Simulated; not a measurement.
input.yaml

```yaml
crystal:
  lattice:
    - [0.0, 1.9203659142, 1.9203659142]
    - [1.9203659142, 0.0, 1.9203659142]
    - [1.9203659142, 1.9203659142, 0.0]
  atoms:
    - { symbol: V, position: [0.0, 0.0, 0.0] }
hamiltonian:
  xc: revpbe
  pseudopotentials:
    kind: paw
    paw:
      V: "pseudopotentials/V.paw"
basis:
  ecutwfc: 420
  fft_grid_basis: typed
kpoints:
  mp_grid: { grid: [16, 16, 16], shift: [0, 0, 0] }
magnetization:
  spin_polarized: false
scf:
  occupations: { method: fermi_dirac, width: 0.1 }
  lower_state_search: "off"
output:
  stress: true
```

Output

```
Engine: dft, aarch64-unknown-linux-gnu
Pseudopotentials: kind: paw
Pseudopotential: V, paw, valence charge 13, recommended cutoff 420 eV (normal) 
Functional definition: revPBE
  parameter kappa = 1.245
  parameter beta = 0.06672455060314922
  exchange = pbe_x(kappa = kappa, mu = beta*pi^2/3)
  correlation = pbe_c(beta = beta)
Crystal: 1 atoms, lattice volume = 14.164 Å³
Basis set: ecut = 420 eV, 283 PW (Γ)
Bands: 11, of which v1, the nominal top of the filled ones, is band 7 counted from 1 (6 counted from 0)
Symmetry: 48 space group operations
Space group: Fm-3m (ITA 225), of the structure as read, at distance tolerance 2.4e-5 Å
k-points: 145 of 4096
Non-local potential: V, projectors of the file, l = 0: 3, l = 1: 2, l = 2: 3, l = 3: 1
PAW form: soft (Blöchl's): semilocal exchange-correlation on the pseudo side does not see the compensation charge
PAW frozen core: V, regenerated for the run's functional, and the local potential with it (the file was generated under x = pbe(κ = 0.804, μ = 0.2195149727645171), c = pbe(β = 0.06672455060314922))
PAW one-centre angular grid: V, 590 points (default); XC on 64 Gauss nodes
Initial density: superposition of atomic densities (neutral atoms: chi_scale 0, normalization atom), corrected by the library's trained network
Initial wavefunctions: pseudopotential atomic-orbital guess
Functional: x = revpbe(κ = 1.245, μ = 0.2195149727645171), c = pbe(β = 0.06672455060314922)
SCF iter   1: F=—  HF=-2915.354911 eV  |F-HF|=—  |Δ(HF+E_count)|=         —  Δρ=2.07e-3  dr2=2.97e-4  ethr=1.77e-3  ⟨swp⟩=4.0  Hψ=7977  notcnv=0
SCF iter   2: F=—  HF=-2915.354950 eV  |F-HF|=—  |Δ(HF+E_count)|=   3.89e-5  Δρ=1.19e-3  dr2=6.97e-5  ethr=2.28e-6  ⟨swp⟩=1.2  Hψ=2821  notcnv=0
SCF iter   3: F=—  HF=-2915.354999 eV  |F-HF|=—  |Δ(HF+E_count)|=   4.94e-5  Δρ=5.28e-4  dr2=2.14e-5  ethr=5.36e-7  ⟨swp⟩=3.0  Hψ=2588  notcnv=0
iter 4 did not close the SCF: its close was put off for the readings that it lacked (scf_convergence_deferred on its scf_iter line)
SCF iter   4: F=-2915.355011 eV  HF=-2915.355011 eV  |F-HF|=9.83e-9  |Δ(HF+E_count)|=   1.20e-5  Δρ=3.35e-5  dr2=4.66e-8  ethr=1.64e-7  ⟨swp⟩=2.2  Hψ=1912  notcnv=0
iter 5 did not close the SCF: its close was put off for the readings that it lacked (scf_convergence_deferred on its scf_iter line)
SCF iter   5: F=-2915.355011 eV  HF=-2915.355011 eV  |F-HF|=4.54e-9  |Δ(HF+E_count)|=   2.87e-8  Δρ=1.06e-5  dr2=7.52e-9  ethr=3.58e-10  ⟨swp⟩=2.2  Hψ=2560  notcnv=0
SCF iter   6: F=-2915.355011 eV  HF=-2915.355011 eV  |F-HF|=2.55e-11  |Δ(HF+E_count)|=  9.04e-10  Δρ=1.26e-6  dr2=9.85e-11  ethr=5.79e-11  ⟨swp⟩=1.1  Hψ=4757  notcnv=0
SCF 1 converged in 6 iterations: F = -2915.355011 eV  dr2 = 9.85e-11
SCF converged after 6 iterations
Free energy (F): -2915.355011 eV
Harris-Foulkes:  -2915.355011 eV  (|F-HF|=2.55e-11)
Internal energy: -2915.295923 eV  (E = F + TS)
E sigma→0 (E₀):  -2915.325467 eV
Entropy (-TS):   -0.059089 eV (-59.089 meV/atom)
Fermi energy:    15.972332 eV
--- Per-component energies (eV) ---
  E_band       = -156.353271
  E_kinetic    = 335.066339
  E_local      = -927.826094  (includes V_loc(G=0)·N_el)
  E_nonlocal   = -46.694339
  E_hartree    = 422.288164
  E_xc         = -130.232334
  E_vxc        = -164.850002  (∫ρ·V_xc dr)
  E_paw        = -1115.345003  (= ΣΔE_a)
  E_vpaw       = -196.625408  (= ΣTr[D̂ρ^β])
  E_aug_tail   = 0.000259  (compensation charges beyond the density's cutoff)
  E_ewald      = -1452.515581
  E_core_change = -0.037333  (= ΣΔE_core)
  E_smearing   = -0.059089  (= −TS)
  E_closure    = 0.000000  (closes the sum)
  Σ components = -2915.355011   (vs F -2915.355011, Δ=0.00e0)
--- Stress (GPa, compression-positive) ---
       -0.009889       0.000000       0.000000
       -0.000000      -0.009889      -0.000000
       -0.000000       0.000000      -0.009889
  P = ⅓ Tr σ = -0.0099 GPa (-0.099 kbar)
```

The revPBE equation of state behind this took 1.1 s on 2 threads (processor not recorded). The program was a development build.
